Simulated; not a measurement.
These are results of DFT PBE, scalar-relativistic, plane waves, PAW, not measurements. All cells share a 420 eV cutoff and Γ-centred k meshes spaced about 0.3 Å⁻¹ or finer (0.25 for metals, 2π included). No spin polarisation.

Relaxed structures of CdTe2Pb3, with energies over the first row. Coordination counts Te atoms around Cd and Pb (those within 1.25 times the shortest such distance or 1.15 times the sum of covalent radii; a plus sign parts nearer from farther groups; the shortest distance is added where it is long for a bond; a slash parts the counts of unlike sites).

```json
{"#": "1", "form": "P-4m2", "sites": "Cd 1b; Te 2g; Pb 1a, 2g", "V (Å³/atom)": "32.7", "coordination": "Cd 4 from 3.8 Å, Pb 4 from 3.8 Å/5", "ΔE (meV/atom)": "0"}
{"#": "2", "form": "P-3m1", "sites": "Cd 1a; Te 2d; Pb 2d, 1b", "V (Å³/atom)": "33.7", "coordination": "Cd 6 from 4.8 Å, Pb 3/6", "ΔE (meV/atom)": "15"}
{"#": "3", "form": "P4mm", "sites": "Cd 1b; Te 1a, 1b; Pb 1a, 1a, 1b", "V (Å³/atom)": "31.6", "coordination": "Cd 4+1 from 3.5 Å, Pb 4/1+4 from 3.4 Å/4+1", "ΔE (meV/atom)": "64"}
```

A further structure, relaxed alike:

```cif
data_structure
_symmetry_space_group_name_H-M 'P-62m'
_symmetry_Int_Tables_number 189
_cell_length_a 7.6308
_cell_length_b 7.6308
_cell_length_c 4.5866
_cell_angle_alpha 90.000
_cell_angle_beta 90.000
_cell_angle_gamma 120.000
_cell_volume 231.29
loop_
_atom_site_label
_atom_site_type_symbol
_atom_site_symmetry_multiplicity
_atom_site_Wyckoff_symbol
_atom_site_fract_x
_atom_site_fract_y
_atom_site_fract_z
_atom_site_occupancy
Cd1 Cd 1 b 0.00000 0.00000 0.50000 1
Te1 Te 2 c 0.33333 0.66667 0.00000 1
Pb1 Pb 3 g 0.41304 0.00000 0.50000 1
```

Task: Where does it fall in the ranking, and at what energy?

Result: It is the highest, 107 meV/atom above row 1, with space group P-62m (No. 189) and 38.5 Å³/atom. Counting Te atoms around Cd and Pb, this cell has Cd 12 from 5.0 Å, Pb 4 and row 1 has Cd 4 from 3.8 Å, Pb 4 from 3.8 Å/5. Cd is surrounded by 3 Pb at 3.15 Å; Te has 6 Pb at 3.25 Å; around Pb lie 1 Cd at 3.15 Å and 4 Te at 3.25 Å.

For metals, differences of a few meV/atom aren't resolved. No dispersion correction is applied, so the spacing and binding between layers, chains or molecules are poorly described (P4mm), and this can change margins and order among such cells. Spin–orbit coupling, which can matter for Pb and Te, is left out. With atoms moved at random, row 1 (by 22 meV/atom) fell into a lower structure. Row 2, row 3 and the further cell had no clear such test and can be saddle points.

Wall time of the runs, where recorded: PBE cell relaxation (4 runs, 6 atoms), 3.4 to 13 min each on one thread; PBE phonon run, 23 min on 3 threads. They ran on Arm Neoverse V1. Launch command of the longest: `dft run input.yaml --threads 3 --pin off --max-ram 7680MiB --backend cpu --events-out ev --progress --plain --runs-dir out`. This isn't a like-for-like benchmark. The hosts were shared, and the program was a development build.
